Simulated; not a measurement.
Equation of state of titanium, simple cubic

Theory: DFT, r2SCAN, plane waves (500 eV) with PAW, scalar-relativistic. The PAW files were generated under PBE, with cores re-solved for the functional.

The cell is scaled uniformly from the relaxed one, with fractional coordinates and shape fixed. Energies are extrapolated to zero smearing, pressures are those at the given smearing. Magnetic state: ferromagnetic.

```tsv
V (Å³/atom)	E − E₀ (meV/atom)	P (GPa)	sphere moment (μB)
17.127	80.6	10.87	1.14
17.906	34.7	7.19	1.21
18.684	8.9	3.44	1.24
19.463	0.0	0.31	1.27
20.241	5.2	-2.31	1.30
21.020	22.3	-4.48	1.33
21.798	48.8	-6.19	1.37
```

Problem. Fit a third-order Birch-Murnaghan equation.

Solution. V₀ = 19.54 Å³/atom, B₀ = 71 GPa, B₀′ = 3.6.

Time and hardware: 7 timed runs behind this (r2SCAN equation of state) needed 5.8 to 9.8 s of wall time each (median 6.8 s), on 2 threads of Intel Xeon Platinum 8259CL (Skylake/Cascade Lake). Shared hosts; development build.
